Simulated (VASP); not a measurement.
# MnO (P-6m2) in VASP: notebook

Aim: see how the results for MnO move with the level of theory and the settings. Levels: LDA+U, LDA. Tasks: single point.

All numbers are computed with VASP 6.6.1; they aren't measurements. Logs are shortened: lines on timing, memory, paths and dates and some standing lists are left out, and cuts for length are marked.

### 1 The crystal as given

Symmetry: P-6m2, No. 187, hexagonal system. Conventional cell: a = 2.969 Å, b = 2.969 Å, c = 2.898 Å, α = 90.00°, β = 90.00°, γ = 120.00°. Mn (site symmetry -6m2) is surrounded by 6 O at 2.24 Å. Around O (site symmetry -6m2) lie 6 Mn at 2.24 Å.

Measurements of this composition are mostly on another form, of space group No. 225.

### 2 Single point, LDA+U

INCAR reads:

```
SYSTEM = MnO
PREC = Accurate
ENCUT = 520
EDIFF = 1E-7
ISMEAR = 0
SIGMA = 0.05
LREAL = .False.
LASPH = .True.
NELM = 100
ALGO = Normal
ISIF = 2
LWAVE = .False.
LCHARG = .False.
LMAXMIX = 4
LDAU = .True.
LDAUTYPE = 2
LDAUL = 2 -1
LDAUU = 6 0
LDAUJ = 0 0
LDAUPRINT = 1
GGA = CA
```

KPOINTS reads:

```
regular mesh
0
Gamma
  7 7 7
  0 0 0
```

POSCAR reads:

```
MnO
1.0
    2.9694859100      0.0000000000      0.0000000000
   -1.4847429600      2.5716502300      0.0000000000
    0.0000000000      0.0000000000      2.8980711300
Mn O
1 1
Direct
    0.0000000000      0.0000000000      0.0000000000
    0.6666666667      0.3333333333      0.5000000000
```

Potentials or basis: VASP PAW LDA potentials, release 64 (Mn_pv, O).

On the command line:

```
$ cat potpaw_LDA.64/Mn_pv/POTCAR potpaw_LDA.64/O/POTCAR > POTCAR
$ mpirun -np 1 vasp_std > vasp.out
```

OUTCAR:

```text
SYSTEM = MnO
   PREC = Accurate
   ENCUT = 520
   EDIFF = 1E-7
   ISMEAR = 0
   LREAL = .False.
   LASPH = .True.
   NELM = 100
   ISIF = 2
   GGA = CA

 ion  position               nearest neighbor table
   1  0.000  0.000  0.000-   2 2.24   2 2.24   2 2.24   2 2.24   2 2.24   2 2.24
   2  0.667  0.333  0.500-   1 2.24   1 2.24   1 2.24   1 2.24   1 2.24   1 2.24

  LATTYP: Found a hexagonal cell.
 ALAT       =     2.9694859100
 C/A-ratio  =     0.9759504567

  Lattice vectors:

 A1 = (   2.9694859100,   0.0000000000,   0.0000000000)
 A2 = (  -1.4847429600,   2.5716502300,   0.0000000000)
 A3 = (   0.0000000000,   0.0000000000,   2.8980711300)

Analysis of symmetry for initial positions (statically):
=====================================================================
 Subroutine PRICEL returns:
 Original cell was already a primitive cell.

 Routine SETGRP: Setting up the symmetry group for a
 hexagonal supercell.

 Subroutine GETGRP returns: Found 12 space group operations
 (whereof 12 operations were pure point group operations)
 out of a pool of 24 trial point group operations.

The static configuration has the point symmetry D_3h.

Analysis of symmetry for dynamics (positions and initial velocities):
=====================================================================
 Subroutine PRICEL returns:
 Original cell was already a primitive cell.

 Routine SETGRP: Setting up the symmetry group for a
 hexagonal supercell.

 Subroutine GETGRP returns: Found 12 space group operations
 (whereof 12 operations were pure point group operations)
 out of a pool of 24 trial point group operations.

The dynamic configuration has the point symmetry D_3h.

 Subroutine INISYM returns: Found 12 space group operations
 (whereof 12 operations are pure point group operations),
 and found     1 'primitive' translations

----------------------------------------------------------------------------------------

                                     Primitive cell

  volume of cell :      22.1311

  direct lattice vectors                    reciprocal lattice vectors
     2.969485910  0.000000000  0.000000000     0.336758628  0.194427685  0.000000000
    -1.484742960  2.571650230  0.000000000     0.000000000  0.388855369  0.000000000
     0.000000000  0.000000000  2.898071130     0.000000000  0.000000000  0.345057093

  length of vectors
     2.969485910  2.969485909  2.898071130     0.388855369  0.388855369  0.345057093

  position of ions in fractional coordinates (direct lattice)
     0.000000000  0.000000000  0.000000000
     0.666666667  0.333333333  0.500000000

  ion indices of the primitive-cell ions
   primitive index   ion index
                 1           1
                 2           2

----------------------------------------------------------------------------------------

 KPOINTS: regular mesh

Automatic generation of k-mesh.
 Grid dimensions read from file:
 generate k-points for:    7    7    7

 Generating k-lattice:

  Cartesian coordinates                     Fractional coordinates (reciprocal lattice)
     0.048108375  0.027775384  0.000000000     0.142857143  0.000000000  0.000000000
     0.000000000  0.055550767  0.000000000     0.000000000  0.142857143  0.000000000
     0.000000000  0.000000000  0.049293870     0.000000000  0.000000000  0.142857143

  Length of vectors
     0.055550767  0.055550767  0.049293870

  Shift w.r.t. Gamma in fractional coordinates (k-lattice)
     0.000000000  0.000000000  0.000000000

[... 51 lines left out ...]
   LREAL  =      F    real-space projection
   EDIFFG = 0.1E-05   stopping-criterion for IOM
   NSW    =      0    number of steps for IOM
   IBRION =     -1    ionic relax: 0-MD 1-quasi-New 2-CG
   NFREE  =      0    steps in history (QN), initial steepest desc. (CG)
   ISIF   =      2    stress and relaxation
   ISYM   =      2    0-nonsym 1-usesym 2-fastsym
   POTIM  = 0.5000    time-step for ionic-motion
   TEBEG  =    0.0;   TEEND  =   0.0 temperature during run
   PSTRESS=    0.0 pullay stress
   NELECT =      19.0000    total number of electrons
   NUPDOWN=      -1.0000    fix difference up-down
   EMIN   =  10.00;   EMAX   =-10.00  energy-range for DOS
   EFERMI =   0.00;   METHOD = LEGACY
   ISMEAR =     0;   SIGMA  =   0.05  broadening in eV -4-tet -1-fermi 0-gaus
   EFERMI_NEDOS =   21; number of points for ismear=-14 and -15
   IALGO  =     38    algorithm
   IMIX   =      4    mixing-type and parameters
     AMIX     =   0.40;   BMIX     =  1.00
     AMIX_MAG =   1.60;   BMIX_MAG =  1.00
  volume/ion in A,a.u.               =      11.07        74.67
  Fermi-wavevector in a.u.,A,eV,Ry     =   1.555937  2.940294 32.938881  2.420939
  Thomas-Fermi vector in A             =   2.659805
   LORBIT       =      0    0 simple, 1 ext, 2 COOP (PROOUT), +10 PAW based schemes
 LDA+U is selected, type is set to LDAUTYPE =  2
   angular momentum for each species LDAUL =     2   -1
   U (eV)           for each species LDAUU =   6.0  0.0
   J (eV)           for each species LDAUJ =   0.0  0.0
   GGA     = CA    functional components
   LHFCALC =     F    Hartree Fock is set to
   AEXX    =    0.0000 exact exchange contribution
   IVDW    =     0    specifies the selected vdW correction
   LEPSILON=     F    determine dielectric tensor
   LRPA    =     F    only Hartree local field effects (RPA)
 non-spin polarized calculation
 Gauss-broadening in eV      SIGMA  =   0.05
  energy-cutoff  :      520.00
  volume of cell :       22.13
 maximum number of plane-waves:       617
 NGX is ok and might be reduce to    24
   NGX = 11   NGY = 11   NGZ = 11

 number of electron      18.9999987 magnetization

 Free energy of the ion-electron system (eV)
  ---------------------------------------------------
  ext. energy  EPLUGINS =         0.00000000
  ---------------------------------------------------
  free energy    TOTEN  =       -11.44498597 eV

  energy without entropy =      -11.43856279  energy(sigma->0) =      -11.44177438

atom =   1  type =  1  l = 2

 onsite density matrix

spin component  1

  0.6994  0.0000  0.0000 -0.0000  0.0000
  0.0000  0.0931  0.0000 -0.0000  0.0000
  0.0000  0.0000  0.9328 -0.0000 -0.0000
 -0.0000 -0.0000 -0.0000  0.0931 -0.0000
  0.0000  0.0000 -0.0000 -0.0000  0.6994

spin component  2

  0.6994  0.0000  0.0000 -0.0000  0.0000
  0.0000  0.0931  0.0000 -0.0000  0.0000
  0.0000  0.0000  0.9328 -0.0000 -0.0000
 -0.0000 -0.0000 -0.0000  0.0931 -0.0000
  0.0000  0.0000 -0.0000 -0.0000  0.6994

 occupancies and eigenvectors

  o =  0.0931  v = -0.0000  0.9074 -0.0000  0.4203  0.0000  0.0000  0.0000  0.0000  0.0000  0.0000      0.0000  0.0000  0.0000  0.0000  0.0000  0.0000  0.0000  0.0000  0.0000  0.0000
  o =  0.0931  v =  0.0000  0.0000  0.0000  0.0000  0.0000 -0.0000  0.9074 -0.0000  0.4203  0.0000      0.0000  0.0000  0.0000  0.0000  0.0000  0.0000  0.0000  0.0000  0.0000  0.0000
  o =  0.0931  v = -0.0000  0.4203 -0.0000 -0.9074  0.0000  0.0000  0.0000  0.0000  0.0000  0.0000      0.0000  0.0000  0.0000  0.0000  0.0000  0.0000  0.0000  0.0000  0.0000  0.0000
  o =  0.0931  v =  0.0000  0.0000  0.0000  0.0000  0.0000 -0.0000  0.4203 -0.0000 -0.9074  0.0000      0.0000  0.0000  0.0000  0.0000  0.0000  0.0000  0.0000  0.0000  0.0000  0.0000
  o =  0.6994  v = -0.0990 -0.0000  0.0000  0.0000  0.9951  0.0000  0.0000  0.0000  0.0000  0.0000      0.0000  0.0000  0.0000  0.0000  0.0000  0.0000  0.0000  0.0000  0.0000  0.0000
  o =  0.6994  v =  0.0000  0.0000  0.0000  0.0000  0.0000 -0.0990 -0.0000  0.0000  0.0000  0.9951      0.0000  0.0000  0.0000  0.0000  0.0000  0.0000  0.0000  0.0000  0.0000  0.0000
  o =  0.6994  v =  0.0000  0.0000  0.0000  0.0000  0.0000 -0.9951  0.0000  0.0000 -0.0000 -0.0990      0.0000  0.0000  0.0000  0.0000  0.0000  0.0000  0.0000  0.0000  0.0000  0.0000
  o =  0.6994  v = -0.9951  0.0000  0.0000 -0.0000 -0.0990  0.0000  0.0000  0.0000  0.0000  0.0000      0.0000  0.0000  0.0000  0.0000  0.0000  0.0000  0.0000  0.0000  0.0000  0.0000
  o =  0.9328  v =  0.0000  0.0000  0.0000  0.0000  0.0000 -0.0000 -0.0000 -1.0000  0.0000  0.0000      0.0000  0.0000  0.0000  0.0000  0.0000  0.0000  0.0000  0.0000  0.0000  0.0000
  o =  0.9328  v = -0.0000 -0.0000 -1.0000  0.0000  0.0000  0.0000  0.0000  0.0000  0.0000  0.0000      0.0000  0.0000  0.0000  0.0000  0.0000  0.0000  0.0000  0.0000  0.0000  0.0000

 number of electron      18.9999980 magnetization

 Free energy of the ion-electron system (eV)
  ---------------------------------------------------
  ext. energy  EPLUGINS =         0.00000000
  ---------------------------------------------------
  free energy    TOTEN  =       -10.62931095 eV

  energy without entropy =      -10.61837638  energy(sigma->0) =      -10.62384366

 E-fermi :   5.8814     XC(G=0): -12.4281

 val. band max:        5.8789086363   @ k =   0.4286   0.0000   0.2857
 cond. band min:       5.8838428753   @ k =   0.2857   0.1429   0.0000
 fundamental gap:      0.0049342390
 Fermi energy:         5.8813979591

 k-point     1 :       0.0000    0.0000    0.0000
  band No.  band energies     occupation
      1     -42.0773      2.00000
      2     -41.1049      2.00000
      3     -41.1049      2.00000
      4     -12.8884      2.00000
      5       1.7096      2.00000
      6       2.2856      2.00000
      7       2.2856      2.00000
      8       2.9403      2.00000
      9       6.3045      0.00000
     10       6.3045      0.00000
     11       6.8062      0.00000
     12       8.3138      0.00000
     13       8.3138      0.00000
[... 354 lines left out ...]
  band No.  band energies     occupation
      1     -42.1163      2.00000
      2     -41.1780      2.00000
      3     -41.1530      2.00000
      4     -11.6464      2.00000
      5       0.4866      2.00000
      6       0.9784      2.00000
      7       1.2700      2.00000
      8       3.8819      2.00000
      9       4.8897      2.00000
     10       6.2593      0.00000
     11       8.4825      0.00000
     12       8.7100      0.00000
     13      13.1164      0.00000

 [... further k-points ...]
[... 5 lines left out ...]
  --------------------------------------------------------------------------------------
  -------------------------------------------------------------------------------------
  Total       -5.0361049     -5.0361049     -5.0999373      0.0000000      0.0000000      0.0000000
  in kB     -364.5886450   -364.5886438   -369.2097894      0.0000007      0.0000000      0.0000000
  external PRESSURE =    -366.1290261 kB  Pullay stress =       0.0000000 kB

 VOLUME and BASIS-vectors are now :
 -----------------------------------------------------------------------------
  energy-cutoff  :      520.00
  volume of cell :       22.13
      direct lattice vectors                 reciprocal lattice vectors
     2.969485910  0.000000000  0.000000000     0.336758628  0.194427685  0.000000000
    -1.484742960  2.571650230  0.000000000     0.000000000  0.388855369  0.000000000
     0.000000000  0.000000000  2.898071130     0.000000000  0.000000000  0.345057093

 POSITION                                       TOTAL-FORCE (eV/Angst)
 -----------------------------------------------------------------------------------
      0.00000      0.00000      0.00000        -0.000000      0.000000      0.000000
      1.48474      0.85722      1.44904         0.000000      0.000000      0.000000
 -----------------------------------------------------------------------------------
    total drift:                               -0.000000      0.000000      0.000000

  FREE ENERGIE OF THE ION-ELECTRON SYSTEM (eV)
  ---------------------------------------------------
  free  energy   TOTEN  =       -10.6293109468 eV

  energy  without entropy=      -10.6183763805  energy(sigma->0) =      -10.62384366
```

It took 6.2 s on 1 thread of Intel Xeon 6975P-C (Granite Rapids), shared host; peak memory 0.13 GiB.

What came out:

```yaml
Free_energy: -10.6293 eV
Pressure: -36.6 GPa
Band_gap_on_the_k_mesh: none (metal or under the smearing width)
```

Levels at points of the mesh, in eV from the Fermi level:
```csv
k point,band 7,band 8,band 9,band 10,band 11,band 12,band 13
"(0.00, 0.00, 0.00)",-3.60,-2.94,0.42,0.42,0.92,2.43,2.43
```

Eigenvalues of the final occupation matrices:
| site | spin | trace | eigenvalues |
| --- | --- | --- | --- |
| site 1 d | 1 | 2.52 | 0.09 0.09 0.70 0.70 0.93 |
| site 1 d | 2 | 2.52 | 0.09 0.09 0.70 0.70 0.93 |

Caveat: the pressure on the cell as given is tens of GPa; an odd number of electrons without spin polarisation forces a metal; a magnetic or distorted state may lie lower; the run has no spin polarisation; U without spin polarisation on a metal has little footing. Spin polarisation is off, so any magnetic state and its effect on volume and gap are missing.

(Continued in part 2 of 2.)
